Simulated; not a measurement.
H started midway between two neighbours in zincblende GaAs, 65 atoms, charge −1

All numbers come from an electronic-structure code (PAW, plane waves, no spin–orbit coupling) at the single k point (¼, ¼, ¼) without its symmetry partners. The atoms were relaxed with PBEsol in a fixed cell; other functionals are single points on those atoms unless said otherwise. The valence top and gap of the host come from its small cell on a dense mesh, with the band extrema sought between the mesh points, lined up by the mean potential, PBEsol gap 0.42 eV, r²SCAN gap 0.99 eV. The charge correction uses an assumed dielectric constant of 12.9.

Cell: a = 11.320 Å, b = 11.320 Å, c = 11.320 Å, α = 90.00°, β = 90.00°, γ = 90.00°.

Nearest atoms after relaxation, from the placed atom (for vacancies from the middle of the vacant sites): As at 1.68 Å, Ga at 1.72 Å, Ga at 3.08 Å, Ga at 3.08 Å, Ga at 3.08 Å, As at 3.26 Å, As at 3.26 Å, As at 3.26 Å.

Chemical potentials μ are those of reference phases of the elements at zero temperature by the same functional (the usual solids, diamond for C, grey Sn, and the molecules H2, N2, O2, F2, Cl2, Br2 and S8).

| functional | E(defect) − E(host) − Σ nμ + q·E_VBM (eV) | monopole (eV) | alignment (eV) | formation energy at E_F = VBM (eV) | moment (μB) | wall time, shared host |
| --- | --- | --- | --- | --- | --- | --- |
| PBEsol | 2.71 | 0.14 | -0.03 | 2.82 | 0 (no spin) | 13 s on NVIDIA GB300 (relaxation) |

Problem. Estimate the formation energy and moment that r²SCAN gives on these atoms.

Solution. 3.65 eV at E_F = VBM (3.53 eV before the monopole term 0.14 eV and the alignment -0.02 eV), moment 0 (no spin).

Problem. How does the monopole term follow by hand for this cubic cell?

Solution. q²·α·e²/(4πε₀)/(2εL) with the Madelung constant α = 2.837 and e²/4πε₀ = 14.40 eV·Å: 1 × 2.837 × 14.40 / (2 × 12.9 × 11.320) = 0.14 eV.

r²SCAN one-electron levels near the gap (the ten most localised at most), from the host's valence top, not corrected for the charge's images:

| level (eV) | spin | filling | atoms sharing it | element of the atom with most weight |
| --- | --- | --- | --- | --- |
| -0.29 | both | 2.00 | 53.2 | spread |
| -0.29 | both | 2.00 | 53.2 | spread |
| 1.25 | both | 2.00 | 32.3 | spread |

The charge may sit partly in a band of the host, at the cell's one k point and not at the band edge; then the formation energy is too high and the charge correction doesn't apply as it stands.

All elements are taken at their own reference at once; growth conditions shift these energies, within the limits that competing phases set.

One k point and a cell of this size can leave errors of several tenths of an eV in such numbers.

Hydrogen remains between one As and one Ga atom, with contacts of 1.68 and 1.72 Å. Both are longer than ordinary As–H and Ga–H bonds, which points to a bridging, three-centre interaction rather than a terminal hydride. Such a bond needs only one electron pair, shared through the hydrogen 1s orbital, and this is why the bond-centre region generally suits a proton. The filled level at 1.25 eV, spread over many atoms, suggests that the two further electrons occupy a conduction-like state instead of forming a compact hydride ion. The nominal charge of −1 then describes the cell more than the hydrogen itself. The higher formation energy in r²SCAN probably reflects in part its wider gap, which makes conduction-like electrons costlier relative to the valence top.

Hydride in GaAs is known to favour the open interstitial region near Ga, where it can keep its electron pair local; the relaxation from this single starting position doesn't test that competing structure.
